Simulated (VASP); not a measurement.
# InP: relaxation of cell and atoms with LDA

Crystal: InP.

```
CELL_PARAMETERS angstrom
4.15000 0.00000 0.00000
-2.07500 3.59401 0.00000
0.00000 0.00000 6.80000
ATOMIC_POSITIONS crystal
In 0.33333 0.66667 0.00000
In 0.66667 0.33333 0.50000
P 0.33333 0.66667 0.37700
P 0.66667 0.33333 0.87700
```

The cell was built by a generator and needn't be a form met in nature.

```
Program                : VASP 6.6.1
Task                   : relaxation of cell and atoms
Functional             : LDA
Potentials or basis    : VASP PAW LDA potentials, release 64 (In_d, P)
Cutoff                 : 600 eV
k mesh                 : 10 × 10 × 6
Occupations            : gaussian, width 0.02 eV
Spin                   : no spin polarisation
Further INCAR settings : ALGO = Normal; EDIFF = 1e-07; IBRION = 2; EDIFFG = -0.005; NSW = 40; ISIF = 3
```

| Item | Value |
| --- | --- |
| Relaxed volume | 24.74 Å³/atom |
| Relaxed cell | a = 4.112 Å, b = 4.112 Å, c = 6.756 Å, α = 90.00°, β = 90.00°, γ = 120.00° |
| Space group after relaxing (to 0.05 Å) | P6_3mc (No. 186) |
| Energy gained by relaxing | 3.7 meV/atom |
| Ionic steps | 7 |
| Pressure after relaxing | 0.0 GPa |
| Band gap on the k mesh | 0.67 eV, direct |

Step by step:
```
step  energy change (eV)  largest force (eV/Å)  pressure (GPa)  volume (Å³)
   1              0.0000                0.1043           -1.65       101.42
   2             -0.0102                0.0140            0.98        97.65
   3             -0.0141                0.0480            0.03        98.91
   4             -0.0144                0.0221            0.01        98.94
   5             -0.0146                0.0132           -0.02        98.97
   6             -0.0147                0.0047            0.01        98.93
   7             -0.0147                0.0014            0.00        98.94
```

Final structure:
```
In P
1.0
     4.11227    0.00000    0.00000
    -2.05614    3.56133    0.00000
     0.00000    0.00000    6.75603
In P
2 2
Direct
  0.33333 0.66667 0.00133
  0.66667 0.33333 0.50133
  0.33333 0.66667 0.37567
  0.66667 0.33333 0.87567
```

Levels at points of the mesh, in eV from the valence-band top:
```tsv
k point	band 15	band 16	band 17	band 18	band 19	band 20	band 21	band 22
(0.00, 0.00, 0.00)	-1.08	-0.12	0.00	0.00	0.67	1.12	3.82	3.82
(0.50, 0.00, 0.00)	-3.67	-2.45	-2.09	-1.06	1.68	2.46	3.53	4.67
(0.00, 0.00, 0.50)	-0.60	-0.60	-0.60	-0.60	1.70	1.70	4.44	4.44
(0.50, 0.00, 0.50)	-1.91	-1.91	-1.85	-1.85	1.61	1.61	3.16	3.16
```

It took 5.4 min on 1 thread of AMD EPYC 9R45 96-Core Processor (Zen 5) (shared host), peak memory 0.27 GiB.

Caveat: spin-orbit coupling is left out, which moves the levels of the heavy elements. A hybrid or GW would open this gap; LDA tends to underestimate it.
